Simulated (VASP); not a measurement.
# MgSe (P6_3mc) in VASP: notebook

Aim: see how the results for MgSe move with the level of theory and the settings. Levels: PBE, HSE06. Tasks: single point.

All numbers are computed with VASP 6.6.1; they aren't measurements. Logs are shortened: lines on timing, memory, paths and dates and some standing lists are left out, and cuts for length are marked.

## 1. The structure

The structure is hexagonal, space group P6_3mc (No. 186). Conventional cell: a = 4.253 Å, b = 4.253 Å, c = 6.868 Å, α = 90.00°, β = 90.00°, γ = 120.00°. Mg (site symmetry 3m) is surrounded by 4 Se at 2.59 to 2.60 Å. Around Se (site symmetry 3m) lie 4 Mg at 2.59 to 2.60 Å.

The cell was built by a generator and needn't be a form met in nature.

## 2. Single point, PBE

File INCAR:

```
ALGO = Fast ; EDIFF = 1E-7
ENCUT = 520 ; GGA = PE
ISIF = 2 ; ISMEAR = 0
KPAR = 8 ; LASPH = T
LCHARG = F ; LREAL = F
LWAVE = F ; NELM = 100
PREC = Accurate ; SIGMA = 0.03
```

File KPOINTS:

```
k-points
0
Gamma
  8 8 4
```

File POSCAR:

```
MgSe
1.0
    4.2533280000      0.0000000000      0.0000000000
   -2.1266640000      3.6834900000      0.0000000000
    0.0000000000      0.0000000000      6.8678500000
Mg Se
2 2
Direct
    0.6666670000      0.3333330000      0.4983160000
    0.3333330000      0.6666670000      0.9983160000
    0.6666670000      0.3333330000      0.8768460000
    0.3333330000      0.6666670000      0.3768460000
```

Potentials or basis: VASP PAW PBE potentials, release 64 (Mg, Se).

Launch:

```console
> cat potpaw_PBE.64/Mg/POTCAR potpaw_PBE.64/Se/POTCAR > POTCAR
> mpirun -np 8 vasp_std > vasp.out
```

OUTCAR:

```text
EDIFF = 1E-7
   ENCUT = 520
   GGA = PE
   ISIF = 2
   ISMEAR = 0
   LASPH = T
   LREAL = F
   NELM = 100
   PREC = Accurate

 ion  position               nearest neighbor table
   1  0.667  0.333  0.498-   4 2.59   4 2.59   4 2.59   3 2.60
   2  0.333  0.667  0.998-   3 2.59   3 2.59   3 2.59   4 2.60
   3  0.667  0.333  0.877-   2 2.59   2 2.59   2 2.59   1 2.60
   4  0.333  0.667  0.377-   1 2.59   1 2.59   1 2.59   2 2.60

  LATTYP: Found a hexagonal cell.
 ALAT       =     4.2533280000
 C/A-ratio  =     1.6147003006

  Lattice vectors:

 A1 = (   4.2533280000,   0.0000000000,   0.0000000000)
 A2 = (  -2.1266640000,   3.6834900000,   0.0000000000)
 A3 = (   0.0000000000,   0.0000000000,   6.8678500000)

Analysis of symmetry for initial positions (statically):
=====================================================================
 Subroutine PRICEL returns:
 Original cell was already a primitive cell.

 Routine SETGRP: Setting up the symmetry group for a
 hexagonal supercell.

 Subroutine GETGRP returns: Found 12 space group operations
 (whereof  6 operations were pure point group operations)
 out of a pool of 24 trial point group operations.

The static configuration has the point symmetry C_3v.
 The point group associated with its full space group is C_6v.

Analysis of symmetry for dynamics (positions and initial velocities):
=====================================================================
 Subroutine PRICEL returns:
 Original cell was already a primitive cell.

 Routine SETGRP: Setting up the symmetry group for a
 hexagonal supercell.

 Subroutine GETGRP returns: Found 12 space group operations
 (whereof  6 operations were pure point group operations)
 out of a pool of 24 trial point group operations.

The dynamic configuration has the point symmetry C_3v.
 The point group associated with its full space group is C_6v.

 Subroutine INISYM returns: Found 12 space group operations
 (whereof  6 operations are pure point group operations),
 and found     1 'primitive' translations

----------------------------------------------------------------------------------------

                                     Primitive cell

  volume of cell :     107.5992

  direct lattice vectors                    reciprocal lattice vectors
     4.253328000  0.000000000  0.000000000     0.235110013  0.135740833  0.000000000
    -2.126664000  3.683490000  0.000000000     0.000000000  0.271481665  0.000000000
[... 103 lines left out ...]
   EFERMI =   0.00;   METHOD = LEGACY
   ISMEAR =     0;   SIGMA  =   0.03  broadening in eV -4-tet -1-fermi 0-gaus
   EFERMI_NEDOS =   21; number of points for ismear=-14 and -15
   IALGO  =     68    algorithm
   IMIX   =      4    mixing-type and parameters
     AMIX     =   0.40;   BMIX     =  1.00
     AMIX_MAG =   1.60;   BMIX_MAG =  1.00
  volume/ion in A,a.u.               =      26.90       181.53
  Fermi-wavevector in a.u.,A,eV,Ry     =   0.867318  1.638994 10.234857  0.752241
  Thomas-Fermi vector in A             =   1.985835
   LORBIT       =      0    0 simple, 1 ext, 2 COOP (PROOUT), +10 PAW based schemes
   GGA     = PE    functional components
   LHFCALC =     F    Hartree Fock is set to
   AEXX    =    0.0000 exact exchange contribution
   IVDW    =     0    specifies the selected vdW correction
   LEPSILON=     F    determine dielectric tensor
   LRPA    =     F    only Hartree local field effects (RPA)
 non-spin polarized calculation
 RMM-DIIS sequential band-by-band and
 Gauss-broadening in eV      SIGMA  =   0.03
  energy-cutoff  :      520.00
  volume of cell :      107.60
 maximum number of plane-waves:      2919
 NGX is ok and might be reduce to    32
   NGX = 15   NGY = 15   NGZ = 25

 number of electron      15.9999999 magnetization

 Free energy of the ion-electron system (eV)
  ---------------------------------------------------
  ext. energy  EPLUGINS =         0.00000000
  ---------------------------------------------------
  free energy    TOTEN  =       -15.06031610 eV

  energy without entropy =      -15.06031610  energy(sigma->0) =      -15.06031610

 E-fermi :   0.7205     XC(G=0):  -8.0873

 val. band max:        0.5970239901   @ k =   0.0000   0.0000   0.0000
 cond. band min:       3.1561958436   @ k =   0.0000   0.0000   0.0000
 fundamental gap:      2.5591718535
 Fermi energy:         0.7204748802

 k-point     1 :       0.0000    0.0000    0.0000
  band No.  band energies     occupation
      1     -11.0008      2.00000
      2     -10.4519      2.00000
      3      -2.5742      2.00000
      4       0.1073      2.00000
      5       0.1074      2.00000
      6       0.5357      2.00000
      7       0.5357      2.00000
      8       0.5970      2.00000
      9       3.1562      0.00000
     10       4.4488      0.00000
     11       7.3464      0.00000
     12       7.3464      0.00000
[... 331 lines left out ...]
 k-point    24 :       0.3750   -0.0000    0.5000
  band No.  band energies     occupation
      1     -10.4446      2.00000
      2     -10.4446      2.00000
      3      -2.2523      2.00000
      4      -2.2523      2.00000
      5      -0.2780      2.00000
      6      -0.2780      2.00000
      7      -0.1692      2.00000
      8      -0.1692      2.00000
      9       4.8225      0.00000
     10       4.8225      0.00000
     11       6.3493      0.00000
     12       6.3493      0.00000

 [... further k-points ...]

------------------------ aborting loop because EDIFF is reached ----------------------------------------

  FORCE on cell =-STRESS in cart. coord.  units (eV):
  Direction    XX          YY          ZZ          XY          YZ          ZX
  --------------------------------------------------------------------------------------
  -------------------------------------------------------------------------------------
  Total        0.0085523      0.0085523     -0.0101822      0.0000000      0.0000000      0.0000000
  in kB        0.1273460      0.1273460     -0.1516155      0.0000000      0.0000000      0.0000000
  external PRESSURE =       0.0343588 kB  Pullay stress =       0.0000000 kB

 VOLUME and BASIS-vectors are now :
 -----------------------------------------------------------------------------
  energy-cutoff  :      520.00
  volume of cell :      107.60
      direct lattice vectors                 reciprocal lattice vectors
     4.253328000  0.000000000  0.000000000     0.235110013  0.135740833  0.000000000
    -2.126664000  3.683490000  0.000000000     0.000000000  0.271481665  0.000000000
     0.000000000  0.000000000  6.867850000     0.000000000  0.000000000  0.145605976

 POSITION                                       TOTAL-FORCE (eV/Angst)
 -----------------------------------------------------------------------------------
      2.12667      1.22783      3.42236        -0.000000      0.000000     -0.003544
     -0.00000      2.45566      6.85628        -0.000000      0.000000     -0.003544
      2.12667      1.22783      6.02205         0.000000     -0.000000      0.003544
     -0.00000      2.45566      2.58812        -0.000000      0.000000      0.003544
 -----------------------------------------------------------------------------------
    total drift:                               -0.000755      0.000436     -0.000093

  FREE ENERGIE OF THE ION-ELECTRON SYSTEM (eV)
  ---------------------------------------------------
  free  energy   TOTEN  =       -15.0603161034 eV

  energy  without entropy=      -15.0603161034  energy(sigma->0) =      -15.06031610
```

OSZICAR:

```text
N       E                     dE             d eps       ncg     rms          rms(c)
DAV:   1     0.686195421039E+02    0.68620E+02   -0.58564E+03   720   0.106E+03
DAV:   2    -0.977649416763E+01   -0.78396E+02   -0.73102E+02  1072   0.153E+02
DAV:   3    -0.156859573969E+02   -0.59095E+01   -0.58843E+01   924   0.492E+01
DAV:   4    -0.157632071030E+02   -0.77250E-01   -0.77207E-01   852   0.673E+00
DAV:   5    -0.157641439960E+02   -0.93689E-03   -0.93682E-03   916   0.765E-01    0.419E+00
RMM:   6    -0.151076974048E+02    0.65645E+00   -0.10875E+00   721   0.491E+00    0.252E+00
RMM:   7    -0.150534698752E+02    0.54228E-01   -0.85345E-01   768   0.444E+00    0.136E+00
RMM:   8    -0.150710435799E+02   -0.17574E-01   -0.11995E-01   726   0.183E+00    0.617E-01
RMM:   9    -0.150596447094E+02    0.11399E-01   -0.27067E-02   863   0.860E-01    0.108E-01
RMM:  10    -0.150611109769E+02   -0.14663E-02   -0.10578E-02   916   0.522E-01    0.193E-01
RMM:  11    -0.150603814652E+02    0.72951E-03   -0.11437E-03   860   0.208E-01    0.680E-02
RMM:  12    -0.150603088018E+02    0.72663E-04   -0.43398E-04   912   0.114E-01    0.177E-02
RMM:  13    -0.150603167396E+02   -0.79378E-05   -0.94622E-05   903   0.561E-02    0.523E-03
RMM:  14    -0.150603166529E+02    0.86688E-07   -0.56838E-06   945   0.176E-02    0.637E-03
RMM:  15    -0.150603160205E+02    0.63235E-06   -0.28521E-06   929   0.980E-03    0.142E-03
RMM:  16    -0.150603161034E+02   -0.82893E-07   -0.17322E-07   692   0.310E-03
   1 F= -.15060316E+02 E0= -.15060316E+02  d E =-.292546E-11
```

stdout:

```text
POSCAR found type information on POSCAR MgSe
 POSCAR found :  2 types and       4 ions
 scaLAPACK will be used
 -----------------------------------------------------------------------------
|                                                                             |
|           W    W    AA    RRRRR   N    N  II  N    N   GGGG   !!!           |
|           W    W   A  A   R    R  NN   N  II  NN   N  G    G  !!!           |
|           W    W  A    A  R    R  N N  N  II  N N  N  G       !!!           |
|           W WW W  AAAAAA  RRRRR   N  N N  II  N  N N  G  GGG   !            |
|           WW  WW  A    A  R   R   N   NN  II  N   NN  G    G                |
|           W    W  A    A  R    R  N    N  II  N    N   GGGG   !!!           |
|                                                                             |
|     For optimal performance we recommend to set                             |
|     This setting can greatly improve the performance of VASP for DFT.       |
|     The default, NCORE=1 might be grossly inefficient on modern             |
|     multi-core architectures or massively parallel machines. Do your        |
|     Unfortunately you need to use the default for GW and RPA                |
|     calculations (for HF NCORE is supported but not extensively tested      |
|     yet).                                                                   |
|                                                                             |
 -----------------------------------------------------------------------------

 LDA part: xc-table for (Slater+PW92), standard interpolation
 POSCAR, INCAR and KPOINTS ok, starting setup
 FFT: planning ... GRIDC
 FFT: planning ... GRID_SOFT
 FFT: planning ... GRID
 WAVECAR not read
 entering main loop
```

It took 8.1 s on 8 MPI ranks of Intel Xeon Platinum 8559C (Emerald Rapids), shared host; peak memory 0.25 GiB.

Results:

```yaml
Free_energy: -15.0603 eV
Pressure: 0.0 GPa
Largest_force: 0.004 eV/Å
Band_gap_on_the_k_mesh: 2.56 eV, direct
```

Forces in eV/Å, atoms in the order of the input:
```
Mg   0.000  0.000 -0.004
Mg   0.000  0.000 -0.004
Se   0.000  0.000  0.004
Se   0.000  0.000  0.004
```

Levels at points of the mesh, in eV from the valence-band top:
```
           k point  band 4  band 5  band 6  band 7  band 8  band 9  band 10  band 11  band 12
(0.00, 0.00, 0.00)   -0.49   -0.49   -0.06   -0.06    0.00    2.56     3.85     6.75     6.75
(0.50, 0.00, 0.00)   -2.47   -1.87   -1.18   -0.92   -0.42    4.17     4.63     5.11     6.84
(0.00, 0.00, 0.50)   -1.96   -0.28   -0.28   -0.28   -0.28    4.08     4.08     6.89     6.89
(0.50, 0.00, 0.50)   -3.06   -0.84   -0.84   -0.82   -0.82    4.03     4.03     5.55     5.55
```

(Continued in part 2 of 2.)
